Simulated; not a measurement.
## What a trial cell of Tl3Te relaxes into

The calculation used DFT PBE, scalar-relativistic, plane waves, PAW. Cutoff 420 eV, Γ-centred k mesh, Gaussian smearing, no spin polarisation in the final step.

Tl3Te was placed on the TiAl3 (D0_22) structure type (I4/mmm, No. 139), with Te in place of Ti, Tl in place of Al, at a guessed volume.

```
Tl Te
1.0
    -2.38143    2.38143    5.31955
     2.38143   -2.38143    5.31955
     2.38143    2.38143   -5.31955
Tl Te
3 1
Direct
  0.50000 0.50000 0.00000
  0.25000 0.75000 0.50000
  0.75000 0.25000 0.50000
  0.00000 0.00000 0.00000
```

Steps on the 14×14×14 mesh (4 atoms). 4 of 6 steps are shown, and the free energy counts from the last. Trial steps that were taken back and renewals of the plane-wave basis can be among the rows.

```tsv
step	ΔF (meV/atom)	V (Å³/atom)	P (GPa)
1	24.7	30.17	2.81
2	1.7	32.50	0.36
3	0.8	32.90	0.04
6	0.0	32.96	-0.01
```

A final relaxation ran on a 14×14×14 mesh. The relaxed crystal, I4/mmm (No. 139):

```
Tl Te
1.0
    -2.48681    2.48681    5.32908
     2.48681   -2.48681    5.32908
     2.48681    2.48681   -5.32908
Tl Te
3 1
Direct
  0.50000 0.50000 0.00000
  0.25000 0.75000 0.50000
  0.75000 0.25000 0.50000
  0.00000 0.00000 0.00000
```

| Item | Value |
| --- | --- |
| Volume per atom | 32.96 Å³ |
| Density | 9.33 g/cm³ |
| Energy over the elements | -0.18 eV/atom |
| Gap on the 14×14×14 mesh | 0 eV (a metal) |

Formation energies are uncorrected and refer to the elements' standard structures at the same level.

The final run used a 14×14×14 mesh on its 4-atom cell and 0.10 eV smearing. The k mesh leaves about 4 meV/atom of noise in metals. Spin–orbit coupling is left out.

A structure relaxed within its symmetry needn't be a true minimum.

Cost: 3 runs of about 4.4 core-minutes in all, on Intel Xeon 6975P-C (Granite Rapids) (shared hosts).